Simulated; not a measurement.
input.yaml

```yaml
crystal:
  lattice:
    - [0.0, 3.0869915485, 3.0869915485]
    - [3.0869915485, 0.0, 3.0869915485]
    - [3.0869915485, 3.0869915485, 0.0]
  atoms:
    - { symbol: Zr, position: [0.125, 0.125, 0.125] }
    - { symbol: Zr, position: [0.875, 0.875, 0.875] }
hamiltonian:
  xc: revpbe
  pseudopotentials:
    kind: paw
    paw:
      Zr: "pseudopotentials/Zr.paw"
basis:
  ecutwfc: 420
  fft_grid_basis: typed
kpoints:
  mp_grid: { grid: [10, 10, 10], shift: [0, 0, 0] }
magnetization:
  spin_polarized: false
scf:
  occupations: { method: fermi_dirac, width: 0.1 }
  lower_state_search: "off"
output:
  stress: true
```

Terminal output

```
Engine: dft, x86_64-unknown-linux-gnu
Pseudopotentials: kind: paw
Pseudopotential: Zr, paw, valence charge 12, recommended cutoff 420 eV (normal) 
Functional definition: revPBE
  parameter kappa = 1.245
  parameter beta = 0.06672455060314922
  exchange = pbe_x(kappa = kappa, mu = beta*pi^2/3)
  correlation = pbe_c(beta = beta)
Crystal: 2 atoms, lattice volume = 58.835 Å³
Basis set: ecut = 420 eV, 1139 PW (Γ)
Bands: 16, of which v1, the nominal top of the filled ones, is band 12 counted from 1 (11 counted from 0)
Symmetry: 48 space group operations
Space group: Fd-3m (ITA 227), of the structure as read, at distance tolerance 3.9e-5 Å
k-points: 47 of 1000
Non-local potential: Zr, projectors of the file, l = 0: 3, l = 1: 2, l = 2: 2, l = 3: 2
PAW form: soft (Blöchl's): semilocal exchange-correlation on the pseudo side does not see the compensation charge
PAW frozen core: Zr, regenerated for the run's functional, and the local potential with it (the file was generated under x = pbe(κ = 0.804, μ = 0.2195149727645171), c = pbe(β = 0.06672455060314922))
PAW one-centre angular grid: Zr, 590 points (default); XC on 64 Gauss nodes
Initial density: superposition of atomic densities (neutral atoms: chi_scale 0, normalization atom), corrected by the library's trained network
Initial wavefunctions: pseudopotential atomic-orbital guess
Functional: x = revpbe(κ = 1.245, μ = 0.2195149727645171), c = pbe(β = 0.06672455060314922)
SCF iter   1: F=—  HF=-8372.630249 eV  |F-HF|=—  |Δ(HF+E_count)|=         —  Δρ=8.19e-3  dr2=3.31e-2  ethr=1.77e-3  ⟨swp⟩=4.6  Hψ=3192  notcnv=0
SCF iter   2: F=—  HF=-8372.631446 eV  |F-HF|=—  |Δ(HF+E_count)|=   1.20e-3  Δρ=4.63e-3  dr2=1.15e-2  ethr=1.38e-4  ⟨swp⟩=1.0  Hψ=1128  notcnv=0
SCF iter   3: F=—  HF=-8372.631492 eV  |F-HF|=—  |Δ(HF+E_count)|=   4.61e-5  Δρ=6.23e-4  dr2=3.05e-4  ethr=4.80e-5  ⟨swp⟩=2.0  Hψ=960  notcnv=0
SCF iter   4: F=—  HF=-8372.631493 eV  |F-HF|=—  |Δ(HF+E_count)|=   3.67e-7  Δρ=1.79e-4  dr2=1.28e-5  ethr=1.27e-6  ⟨swp⟩=2.6  Hψ=1388  notcnv=0
SCF iter   5: F=—  HF=-8372.631502 eV  |F-HF|=—  |Δ(HF+E_count)|=   9.19e-6  Δρ=6.35e-5  dr2=3.03e-6  ethr=5.35e-8  ⟨swp⟩=2.4  Hψ=1339  notcnv=0
SCF iter   6: F=—  HF=-8372.631503 eV  |F-HF|=—  |Δ(HF+E_count)|=   1.63e-6  Δρ=1.70e-5  dr2=1.48e-7  ethr=1.26e-8  ⟨swp⟩=2.0  Hψ=934  notcnv=0
SCF iter   7: F=-8372.631504 eV  HF=-8372.631504 eV  |F-HF|=3.18e-9  |Δ(HF+E_count)|=   1.26e-7  Δρ=2.09e-6  dr2=2.24e-9  ethr=4.17e-10  ⟨swp⟩=4.0  Hψ=2682  notcnv=0
SCF 1 converged in 7 iterations: F = -8372.631504 eV  dr2 = 2.24e-9
SCF converged after 7 iterations
Free energy (F): -8372.631504 eV
Harris-Foulkes:  -8372.631504 eV  (|F-HF|=3.18e-9)
Internal energy: -8372.478343 eV  (E = F + TS)
E sigma→0 (E₀):  -8372.554923 eV
Entropy (-TS):   -0.153161 eV (-76.580 meV/atom)
Fermi energy:    10.077584 eV
--- Per-component energies (eV) ---
  E_band       = -282.633880
  E_kinetic    = 668.546602
  E_local      = -1738.636755  (includes V_loc(G=0)·N_el)
  E_nonlocal   = 166.852887
  E_hartree    = 581.111533
  E_xc         = -321.485899
  E_vxc        = -379.108065  (∫ρ·V_xc dr)
  E_paw        = -5919.584285  (= ΣΔE_a)
  E_vpaw       = -162.511792  (= ΣTr[D̂ρ^β])
  E_aug_tail   = 0.000052  (compensation charges beyond the density's cutoff)
  E_ewald      = -1809.170716
  E_core_change = -0.111763  (= ΣΔE_core)
  E_smearing   = -0.153161  (= −TS)
  E_closure    = -0.000000  (closes the sum)
  Σ components = -8372.631504   (vs F -8372.631504, Δ=0.00e0)
--- Stress (GPa, compression-positive) ---
        3.049627       0.000000       0.000000
        0.000000       3.049627       0.000000
       -0.000000       0.000000       3.049627
  P = ⅓ Tr σ = 3.0496 GPa (30.496 kbar)
```

Command:

```sh
dft run input.yaml --threads 2 --pin off --max-ram 5120MiB --backend cpu --events-out ev --progress --plain --runs-dir out
```

On 2 threads of Intel(R) Xeon(R) Platinum 8488C (Sapphire Rapids) (shared host) this took about 0.88 s of wall time and 1.5 s of CPU time.
